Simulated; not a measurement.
Rh, diamond: geometry optimisation

These are results of an electronic-structure code, DFT, revPBE, plane waves (420 eV) with PAW, scalar-relativistic, not measurements. (PAW data from PBE, frozen cores regenerated.)

k-point mesh 10×10×10, Fermi-Dirac smearing 0.1 eV, no spin polarisation. Cell and atoms relax.

Starting structure:

```yaml
crystal:
  lattice:
    - [0.0, 2.647863974, 2.647863974]
    - [2.647863974, 0.0, 2.647863974]
    - [2.647863974, 2.647863974, 0.0]
  atoms:
    - { symbol: Rh, position: [0.125, 0.125, 0.125] }
    - { symbol: Rh, position: [0.875, 0.875, 0.875] }
hamiltonian:
  xc: revpbe
  pseudopotentials:
    kind: paw
    paw:
      Rh: "pseudopotentials/Rh.paw"
basis:
  ecutwfc: 420
  fft_grid_basis: typed
kpoints:
  mp_grid: { grid: [10, 10, 10], shift: [0, 0, 0] }
magnetization:
  spin_polarized: false
scf:
  occupations: { method: fermi_dirac, width: 0.1 }
relax:
  max_steps: 60
  f_tol: 0.01
  cell: {}
output:
  write_density: true
  write_potential: true
  elf: true
  volumetric_format: npy
```

**Question.** The pressure at the start is 23.7 GPa. By how much does the volume change?

**Answer.** From 18.56 to 21.36 Å³ per atom, 15.0 %. The final cell has a = 5.549 Å.

**Question.** How much energy does the relaxation gain?

**Answer.** 180.0 meV per atom.

Path of the relaxation (the plane waves are chosen anew near the end, which can shift the energy a little):

```
step  E − E(final) (meV/atom)  V (Å³/atom)  P (GPa)  max force (eV/Å)
   0                   180.04       18.565    23.72             0.000
   1                     2.02       21.447    -0.50             0.000
   2                     1.85       21.379    -0.12             0.000
   3                     1.82       21.357     0.00             0.000
   4                     0.00       21.357     0.04             0.000
```

The revPBE relaxation behind this (2 atoms in its input) took 4.3 s (wall time) on 2 threads of Arm Neoverse V2. Command: `dft run input.yaml --threads 2 --pin off --max-ram 5120MiB --backend cpu --events-out ev --progress --plain --runs-dir out`. The host was shared, so the time is rough. The program was a development build.
